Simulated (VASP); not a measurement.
## VASP 6.6.1 run: CdTe

INCAR

```
LREAL = .FALSE.
NBANDS = 16
NSW = 0
LASPH = .TRUE.
ENCUT = 520
GGA = AM
ISYM = 0
PREC = Accurate
ISIF = 2
LWAVE = .FALSE.
LCHARG = .FALSE.
ISMEAR = -1
SIGMA = 0.02
IBRION = -1
NELM = 72
EDIFF = 1E-7
```

KPOINTS

```
KPOINTS created by Atomic Simulation Environment
0
Gamma
4 4 4
0 0 0
```

POSCAR

```
Cd Te
 1.0000000000000000
     0.0387691453000000    3.2859247103000002    3.2859247103000002
     3.2859247103000002    0.0387691453000000    3.2859247103000002
     3.2859247103000002    3.2859247103000002    0.0387691453000000
 Cd  Te
   1   1
Cartesian
  0.0077943716922222  0.0077943716922222  0.0077943716922222
  1.6448602697827774  1.6448602697827774  1.6448602697827774
```

The recommended PBE PAW datasets give the neutral cell 18 valence electrons.

Command

```
mpirun -np 1 vasp_std
```

OSZICAR

```
N       E                     dE             d eps       ncg     rms          rms(c)
DAV:   1     0.102579085892E+03    0.10258E+03   -0.82606E+03  1160   0.971E+02
DAV:   2    -0.151058507218E+01   -0.10409E+03   -0.98923E+02  1368   0.237E+02
DAV:   3    -0.516096385220E+01   -0.36504E+01   -0.36450E+01  1424   0.467E+01
DAV:   4    -0.519607764799E+01   -0.35114E-01   -0.35112E-01  1736   0.392E+00
DAV:   5    -0.519621563559E+01   -0.13799E-03   -0.13799E-03  1520   0.205E-01    0.515E+00
DAV:   6    -0.494689446610E+01    0.24932E+00   -0.43642E-01  1384   0.790E+00    0.432E+00
DAV:   7    -0.492810184253E+01    0.18793E-01   -0.11681E-01  1432   0.216E+00    0.173E+00
DAV:   8    -0.492880318708E+01   -0.70134E-03   -0.11336E-02  1320   0.116E+00    0.520E-01
DAV:   9    -0.492930439106E+01   -0.50120E-03   -0.10575E-03  1384   0.310E-01    0.115E-01
DAV:  10    -0.492945051198E+01   -0.14612E-03   -0.16295E-04  1384   0.111E-01    0.526E-02
DAV:  11    -0.492953750742E+01   -0.86995E-04   -0.15663E-04  1248   0.662E-02    0.413E-02
DAV:  12    -0.492953532737E+01    0.21801E-05   -0.48387E-06  1520   0.153E-02    0.232E-02
DAV:  13    -0.492953532580E+01    0.15727E-08   -0.75601E-07  1312   0.435E-03
   1 F= -.49295353E+01 E0= -.49295353E+01  d E =-.489789E-08
```

From OUTCAR

```
k-points           NKPTS =     36   k-points in BZ     NKDIM =     36   number of bands    NBANDS=     16

   NELECT =      18.0000    total number of electrons

   dimension x,y,z NGX =    36 NGY =   36 NGZ =   36
   dimension x,y,z NGXF=    72 NGYF=   72 NGZF=   72

  energy-cutoff  :      520.00
  volume of cell :       69.70
      direct lattice vectors                 reciprocal lattice vectors
     0.038769145  3.285924710  3.285924710    -0.154883968  0.153077871  0.153077871
     3.285924710  0.038769145  3.285924710     0.153077871 -0.154883968  0.153077871
     3.285924710  3.285924710  0.038769145     0.153077871  0.153077871 -0.154883968

 k-points in reciprocal lattice and weights: KPOINTS created by Atomic Simulation Env
   0.00000000  0.00000000  0.00000000       0.016
   0.25000000  0.00000000  0.00000000       0.031
   0.00000000  0.25000000  0.00000000       0.031
   0.00000000  0.00000000  0.25000000       0.031
   0.50000000  0.00000000  0.00000000       0.016
   0.00000000  0.50000000  0.00000000       0.016
   0.00000000  0.00000000  0.50000000       0.016
   0.25000000  0.25000000  0.00000000       0.031
   ...

 E-fermi :   2.4481

 k-point     1 :       0.0000    0.0000    0.0000
  band No.  band energies     occupation
      1      -8.9581      2.00000
      2      -6.1289      2.00000
      3      -6.1250      2.00000
      4      -6.1250      2.00000
      5      -5.8846      2.00000
      6      -5.8846      2.00000
      7       2.0323      2.00000
      8       2.1289      2.00000
      9       2.1289      2.00000
     10       2.7532      0.00000
     11       6.5861      0.00000
     12       6.7336      0.00000
     13       6.7336      0.00000
     14       9.5781      0.00000
     15      11.4190      0.00000
     16      11.4190      0.00000

 k-point     2 :       0.2500    0.0000    0.0000
  band No.  band energies     occupation
      1      -8.7677      2.00000
      2      -6.0941      2.00000
      3      -6.0924      2.00000
      4      -5.9314      2.00000
      5      -5.8856      2.00000
      6      -5.8836      2.00000
      7      -0.5655      2.00000
      8       1.6313      2.00000
      9       1.7109      2.00000
     10       3.9849      0.00000
     11       7.1611      0.00000
     12       7.2433      0.00000
     13       7.4646      0.00000
     14      10.4264      0.00000
     15      10.4755      0.00000
     16      10.6125      0.00000

 k-point     3 :       0.0000    0.2500    0.0000
  band No.  band energies     occupation
      1      -8.7677      2.00000
      2      -6.0941      2.00000
      3      -6.0924      2.00000
      4      -5.9314      2.00000
      5      -5.8856      2.00000
      6      -5.8836      2.00000
      7      -0.5655      2.00000
      8       1.6313      2.00000
      9       1.7109      2.00000
     10       3.9849      0.00000
     11       7.1611      0.00000
     12       7.2433      0.00000
     13       7.4646      0.00000
     14      10.4264      0.00000
     15      10.4755      0.00000
     16      10.6125      0.00000

 ...

  Total        0.0428001      0.0428007      0.0428022     -0.0989299     -0.0989311     -0.0989291
  in kB        0.9838004      0.9838142      0.9838492     -2.2739980     -2.2740247     -2.2739783
  external PRESSURE =       0.9838213 kB  Pullay stress =       0.0000000 kB

 POSITION                                       TOTAL-FORCE (eV/Angst)
 -----------------------------------------------------------------------------------
      0.00779      0.00779      0.00779        -0.005873     -0.005873     -0.005873
      1.64486      1.64486      1.64486         0.005873      0.005873      0.005873
 -----------------------------------------------------------------------------------
    total drift:                               -0.000429     -0.000431     -0.000431

  FREE ENERGIE OF THE ION-ELECTRON SYSTEM (eV)
  ---------------------------------------------------
  free  energy   TOTEN  =        -4.9295353258 eV

  energy  without entropy=       -4.9295353209  energy(sigma->0) =       -4.92953532
```

It converged. Results: gap between bands v and c on the k mesh 0.62 eV; least direct gap on the k mesh 0.62 eV; pressure 0.1 GPa. Band v is the last that the valence electrons fill when counted band by band, and c is the next.

On sound settings PBE gives a gap of 0.66 eV on its mesh and a pressure of 1.6 GPa for the intended cell.

The run took about 37 s on one core of a shared host (Intel Xeon Platinum 8488C) and held 0.22 GiB at most.
